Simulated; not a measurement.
The calculation used an electronic-structure code, DFT PBE, scalar-relativistic, plane waves, PAW. All cells share a 420 eV cutoff and Γ-centred k meshes spaced at most about 0.3 Å⁻¹ (about 0.25 or finer for metals, 2π included). Spin is collinear.

These are static total energies at zero pressure.

Two relaxed structures of Na7N3:

A. (parallel moments up to 0.6 μB)

```
CELL_PARAMETERS angstrom
3.55216 2.05084 8.67548
-3.55216 2.05084 8.67548
0.00000 -4.10169 8.67548
ATOMIC_POSITIONS crystal
Na 0.50000 0.50000 0.50000
Na 0.21082 0.21082 0.73130
Na 0.73130 0.21082 0.21082
Na 0.21082 0.73130 0.21082
Na 0.78918 0.26870 0.78918
Na 0.26870 0.78918 0.78918
Na 0.78918 0.78918 0.26870
N 0.41367 0.41367 0.41367
N 0.58633 0.58633 0.58633
N 0.00000 0.00000 0.00000
```

B. (parallel moments up to 0.8 μB)

```
CELL_PARAMETERS angstrom
9.45135 0.00000 0.00000
0.00000 9.45135 0.00000
0.00000 0.00000 4.70991
ATOMIC_POSITIONS crystal
Na 0.00000 0.00000 0.50000
Na 0.00000 0.74889 0.00000
Na 0.00000 0.25111 0.00000
Na 0.74889 0.00000 0.00000
Na 0.25111 0.00000 0.00000
Na 0.00000 0.50000 0.50000
Na 0.50000 0.00000 0.50000
N 0.00000 0.00000 0.00000
N 0.00000 0.50000 0.00000
N 0.50000 0.00000 0.00000
```

Question: Which is lower in energy, and by how much?

Answer: A is lower, by 9 meV/atom. A has space group R-3m (No. 166), 37.9 Å³/atom and no gap on its mesh; B has space group P4/mmm (No. 123), 42.1 Å³/atom and no gap. The denser one is the lower, and pressure would at first widen the difference. Even the lower one lies +0.57 eV/atom against the reference forms of the elements (uncorrected), so neither is stable at this level. In A, around Na on a site of symmetry -3m lie 2 N at 2.25 Å and 6 Na at 3.69 Å; Na on a site of symmetry m is surrounded by 2 N at 2.27–2.37 Å, 4 Na at 3.30–3.41 Å and 3 Na at 3.69–3.70 Å; N on a site of symmetry 3m has 4 Na at 2.25–2.27 Å; 1 more site not described. In B, around Na on a site of symmetry 4/mmm lie 2 N at 2.35 Å and 8 Na at 3.34 Å; Na on a site of symmetry m2m has 2 N at 2.35–2.37 Å and 6 Na at 3.33–3.36 Å; around N on a site of symmetry 4/mmm lie 6 Na at 2.35–2.37 Å; 2 more sites not described. Both come from invented guesses.

The k mesh leaves some 4 meV/atom of noise in the energy of each metallic cell. The magnetic state reached may not be the lowest. Cells relaxed within their symmetry can be saddle points. Some types were kept out of the candidates beforehand, so the set may lack a known form.
